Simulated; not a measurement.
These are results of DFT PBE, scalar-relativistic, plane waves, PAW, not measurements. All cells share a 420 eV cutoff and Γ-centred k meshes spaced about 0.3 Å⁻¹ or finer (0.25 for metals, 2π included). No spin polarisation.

These are static total energies at zero pressure.

Two relaxed structures of Li3Si2N3:

A.

Space group Cmc2_1 (No. 36). a = 8.610 Å, b = 5.257 Å, c = 8.317 Å, α = 90.00°, β = 90.00°, γ = 90.00°
| atom | site | symmetry | x | y | z |
| --- | --- | --- | --- | --- | --- |
| Li | 8b | 1 | 0.1381 | 0.8777 | 0.2288 |
| Li | 4a | m.. | 0.5000 | 0.8128 | 0.0406 |
| Si | 8b | 1 | 0.3607 | 0.2220 | 0.9097 |
| N | 8b | 1 | 0.6963 | 0.9073 | 0.8977 |
| N | 4a | m.. | 0.5000 | 0.3177 | 0.7671 |

B.

Space group P1 (No. 1). a = 4.602 Å, b = 4.698 Å, c = 4.732 Å, α = 63.62°, β = 69.22°, γ = 70.34°
| atom | site | symmetry | x | y | z |
| --- | --- | --- | --- | --- | --- |
| Li | 1a | 1 | 0.9007 | 0.4081 | 0.3956 |
| Li | 1a | 1 | 0.2836 | 0.6560 | 0.4615 |
| Li | 1a | 1 | 0.8380 | 0.8126 | 0.8292 |
| Si | 1a | 1 | 0.2668 | 0.0852 | 0.8693 |
| Si | 1a | 1 | 0.5244 | 0.3086 | 0.0957 |
| N | 1a | 1 | 0.9018 | 0.3529 | 0.8370 |
| N | 1a | 1 | 0.5459 | 0.1943 | 0.4962 |
| N | 1a | 1 | 0.2388 | 0.6824 | 0.0154 |

Question: Which is lower in energy, and by how much?

Answer: B is lower, by 77 meV/atom. A has space group Cmc2_1 (No. 36), 11.8 Å³/atom and a gap of 1.32 eV on its mesh; B has space group P1 (No. 1), 10.5 Å³/atom and a gap of 1.93 eV. Counting N atoms around Li and Si (those within 1.25 times the shortest such distance or 1.15 times the sum of covalent radii; a plus sign parts nearer from farther groups; a slash parts the counts of unlike sites), A has Li 3, Si 3 and B has Li 2+1/3, Si 3. A and B both hold Si–Si pairs. The denser one is the lower, and pressure would at first widen the difference. In A, Li on a site of symmetry 1 has 2 N at 2.02–2.11 Å, 1 N at 2.30 Å, 1 Li at 2.38 Å and 2 Si at 2.49–2.59 Å; Si is surrounded by 3 N at 1.72–1.76 Å, 1 Si at 2.40 Å and 3 Li at 2.49–2.69 Å; around N on a site of symmetry 1 lie 2 Si at 1.72–1.73 Å, 2 Li at 2.11–2.13 Å and 1 Li at 2.30 Å; 2 more sites not described. In B, around Li on its first site lie 2 N at 1.99–2.01 Å, 1 N at 2.15 Å and 4 Li at 2.56–2.67 Å; Si on its first site has 3 N at 1.74–1.75 Å, 4 Li at 2.49–2.78 Å and 1 Si at 2.53 Å; N on its first site is surrounded by 2 Si at 1.74–1.75 Å, 2 Li at 1.99–2.06 Å and 1 Li at 2.34 Å; 5 more sites not described. Both come from trial cells of a structure search.

Kohn–Sham gaps at this level usually fall short of measured ones. B has imaginary phonons (to 101i cm⁻¹), so it is a saddle point at this level. A kick in its own cell came back all the same. With atoms moved at random, A (by 8 meV/atom) fell into a lower structure.

Wall times, where recorded: PBE cell relaxation (2 runs, 8 to 16 atoms), 1.7 to 2.2 min each on one thread; PBE phonon run, 25 min on 3 threads. They ran on Intel Xeon Platinum 8488C (Sapphire Rapids). Launch command of the longest: `dft run input.yaml --threads 3 --pin off --max-ram 7680MiB --backend cpu --events-out ev --progress --plain --runs-dir out`. This isn't a like-for-like benchmark. The hosts were shared with other jobs. The program was a development build.
